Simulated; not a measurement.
Theory: DFT PBE, scalar-relativistic, plane waves, PAW. Settings: cutoff 420 eV, Γ-centred meshes spaced at most about 0.3 Å⁻¹, and about 0.25 Å⁻¹ or finer for metals (2π included), Gaussian smearing. No spin polarisation.

All energies are static (0 K, no zero-point motion).

Two forms of Li2Y2Sn were relaxed alike.

A. Space group P3m1 (No. 156), trigonal, a = 4.859 Å, c = 6.186 Å. Li on its first site is surrounded by 2 Sn at 3.04–3.15 Å, 6 Y at 3.19–3.21 Å and 3 Li at 3.26 Å; Li on its second site has 4 Y at 2.81–2.97 Å, 3 Sn at 3.13 Å, 1 Y at 3.21 Å and 3 Li at 3.26 Å; around Y on its first site lie 1 Li at 2.97 Å, 4 Li at 3.21 Å, 3 Sn at 3.22 Å and 6 Y at 4.16–4.19 Å; Y on its second site is surrounded by 3 Li at 2.81 Å, 3 Li at 3.19 Å, 3 Sn at 3.19 Å and 6 Y at 4.16–4.19 Å; Sn is surrounded by 5 Li at 3.04–3.15 Å and 6 Y at 3.19–3.22 Å.

B. Space group Cmmm (No. 65), orthorhombic, a = 4.528 Å, b = 15.296 Å, c = 3.517 Å. Around Li lie 2 Li at 2.70 Å, 1 Sn at 3.09 Å, 6 Y at 3.19–3.37 Å and 2 Li at 3.52 Å; Y is surrounded by 6 Li at 3.19–3.37 Å, 4 Sn at 3.33 Å and 3 Y at 3.37–3.52 Å; Sn has 2 Li at 3.09 Å, 8 Y at 3.33 Å and 2 Sn at 3.52 Å.

Problem. Which would you expect to be lower, and how large is the difference?

Solution. B is lower, by 46 meV/atom. A has space group P3m1 (No. 156), 25.3 Å³/atom and no gap on its mesh; B has space group Cmmm (No. 65), 24.4 Å³/atom and no gap. Counting all near atoms (those within 1.25 times the shortest distance at each site; a plus sign parts nearer from farther groups; a slash parts the counts of unlike sites), A has Li 11, Y 8/3+6, Sn 11 and B has Li 2+7, Y 13, Sn 12. The denser one is the lower, and pressure would at first widen the difference. Both come from invented guesses. The lowest form computed isn't among them: it has space group P4/mbm (No. 127), 23.4 Å³/atom and lies 55 meV/atom below the best shown.

Cells relaxed within their symmetry can be saddle points. Some candidate types were left out of the draw beforehand, so a known form may be missing.
